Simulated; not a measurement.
P2C2O polymorphs, one row open

The calculation used DFT PBE+D3(BJ), scalar-relativistic, plane waves, PAW. All cells share a 420 eV cutoff and Γ-centred k meshes spaced at most about 0.3 Å⁻¹ (about 0.25 or finer for metals, 2π included). No spin polarisation.

These are static total energies at zero pressure. Rows are sorted by volume; energies count from the lowest form computed. Coordination counts C or P atoms around O (for each partner element, those within 1.25 times its shortest distance or 1.15 times the sum of covalent radii, where it is the nearest in units of that sum or under 1.3; a plus sign parts groups by distance over the sum of covalent radii; the shortest distance is added where it exceeds 1.18 times the sum of covalent radii; a slash parts the counts of unlike sites). The table shows 5 of 8 forms computed.

```tsv
row	form	source	atoms	coordination	V (Å³/atom)	gap on mesh (eV)	ΔE (meV/atom)
1	I4/mmm	invented	5	O 8 from 2.4 Å	8.4	0	?
2	P-3m1	invented	5	O 6 from 2.3 Å	10.3	0	529
3	P1	invented	10	O 1+1/2	10.4	1.07	0
4	P6/mmm	invented	5	O 2	11.1	0	835
5	Immm	invented	5	O 4 from 2.3 Å	12.2	0	843
```

The cell of row 1:

```cif
data_structure
_symmetry_space_group_name_H-M 'P 1'
_symmetry_Int_Tables_number 1
_cell_length_a 4.0492
_cell_length_b 4.0492
_cell_length_c 4.0492
_cell_angle_alpha 126.083
_cell_angle_beta 126.083
_cell_angle_gamma 79.752
_cell_volume 41.89
loop_
_atom_site_label
_atom_site_type_symbol
_atom_site_fract_x
_atom_site_fract_y
_atom_site_fract_z
_atom_site_occupancy
P1 P 0.75000 0.25000 0.50000 1
P2 P 0.25000 0.75000 0.50000 1
C1 C 0.37955 0.37955 0.00000 1
C2 C 0.62045 0.62045 0.00000 1
O1 O 0.00000 0.00000 0.00000 1
```

Question: How far above the lowest form does the open row lie?

Answer: 0.86 eV/atom, which puts it above row 5, the highest in the table. The shortest distance is 1.50 Å (C–C) in row 1 and 1.61 Å (P–O) in the lowest form (row 3). Row 1 holds C–C pairs (shortest 1.50 Å); in the lowest form (row 3) the shortest C–C distance is 2.77 Å.

An observed structure of this formula, if there is one, may be missing.

For metals, differences of a few meV/atom aren't resolved. Kohn–Sham gaps at this level usually fall short of measured ones. Cells relaxed within their symmetry can be saddle points. Some structure types and database cells were kept out of the candidates from the start, so a known form may be missing.
